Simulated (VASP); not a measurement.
Crystal: LaP.

```xyz
2
Lattice="0.0000 3.3164 3.3164 3.3164 0.0000 3.3164 3.3164 3.3164 0.0000" Properties=species:S:1:pos:R:3 pbc="T T T"
La    0.0000    0.0000    0.0000
P     1.6582    1.6582    1.6582
```

The cell was built by a generator and needn't be a form met in nature.

Base run:

* Program: VASP 6.6.1
* Functional: PBEsol
* Potentials or basis: VASP PAW PBE potentials, release 64 (La, P)
* Cutoff: 520 eV
* k mesh: 4 × 4 × 4
* Occupations: gaussian, width 0.01 eV
* Spin: no spin polarisation

Its results: band gap on the k mesh 1.43 eV, direct; pressure -1.9 GPa.

**Question.** The run is repeated on the same cell with these changes: functional from PBEsol to HSE06; further incar settings from ALGO = Fast; EDIFF = 1e-07; NBANDS = 15 to ALGO = Normal; EDIFF = 1e-06; NBANDS = 15. What comes out?

**Answer.** Band gap on the k mesh 2.11 eV, direct; pressure -0.4 GPa.

Caveats: the PAW data sets were made with another functional, which shifts forces and pressure a little; spin-orbit coupling is left out, which moves the levels of the heavy elements.

A k mesh can miss the band edges.

Wall time of the runs with 2 atoms in the input: PBEsol single point, 46 s; HSE06 single point, 8.9 min. They ran on one MPI rank of Intel Xeon Platinum 8259CL (Skylake/Cascade Lake). Launch command: `mpirun -np 1 vasp_std > vasp.out`. This isn't a like-for-like benchmark. The hosts were shared with other jobs.
